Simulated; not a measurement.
These are results of DFT PBE, scalar-relativistic, plane waves, PAW, not measurements. Settings: cutoff 420 eV, Γ-centred meshes spaced at most about 0.3 Å⁻¹, and about 0.25 Å⁻¹ or finer for metals (2π included), Gaussian smearing. Spin is collinear in cells that carry moments; the others ran without spin or lost their moments.

Each guess is relaxed in cell and atoms at zero pressure, on a coarse mesh first where it starts far from rest and then on a converged one. The steps can't lower the symmetry of the start, but it can rise. Energies are static (0 K, no zero-point motion).

Two unrelaxed guesses for SiGe3Ru:

A.

```xyz
5
Lattice="4.0045 0.0000 0.0000 0.0000 4.0045 0.0000 0.0000 0.0000 5.0730" Properties=species:S:1:pos:R:3 pbc="T T T"
Si    0.0000    0.0000    0.0000
Ge    0.0000    2.0023    2.5365
Ge    2.0023    0.0000    2.5365
Ge    2.0023    2.0023    0.5459
Ru    2.0023    2.0023    3.3736
```

B.

```xyz
5
Lattice="4.4624 0.0000 0.0000 0.0000 4.4624 0.0000 0.0000 0.0000 4.4624" Properties=species:S:1:pos:R:3 pbc="T T T"
Si    2.2312    2.2312    2.2312
Ge    0.0000    2.2312    2.2312
Ge    2.2312    0.0000    2.2312
Ge    2.2312    2.2312    0.0000
Ru    0.0000    0.0000    0.0000
```

Problem. Do they relax into the same structure? If not, which is lower?

Solution. No. A ends lower, by 0.68 eV/atom. A: P4mm at 16.3 Å³/atom → P4mm at 20.3 Å³/atom; B: Pm-3m at 17.8 Å³/atom → Pm-3m (antiperovskite type) at 20.5 Å³/atom. Counting Ge or Si atoms around Ru (for each partner element, those within 1.25 times its shortest distance or 1.15 times the sum of covalent radii, where it is the nearest in units of that sum or under 1.3; the shortest distance is added where it exceeds 1.18 times the sum of covalent radii), the end of A has Ru 5 and the end of B has Ru 12 from 3.3 Å. End of A. Conventional cell: a = 3.921 Å, c = 6.610 Å. Around Si lie 4 Ge at 2.73 Å and 4 Ge at 2.90 Å; around Ge on a site of symmetry 2mm lie 2 Ru at 2.42 Å, 2 Si at 2.73 Å and 4 Ge at 2.77 Å; around Ru lie 5 Ge at 2.42–2.43 Å; 1 more site not described. End of B. Conventional cell: a = 4.678 Å. Around Si lie 6 Ge at 2.34 Å; Ge has 2 Si at 2.34 Å, 4 Ru at 3.31 Å and 8 Ge at 3.31 Å; Ru is surrounded by 12 Ge at 3.31 Å.

Ends held by symmetry can be saddle points. Neither end is the lowest form computed: that has space group P-6c2 (No. 188) and lies 290 meV/atom below the better end. Even the lowest of the cells shown lies +0.47 eV/atom against the elements. The magnetic state reached may not be the lowest. Some structure types and database cells were kept out of the candidates from the start, so a known form may be missing.
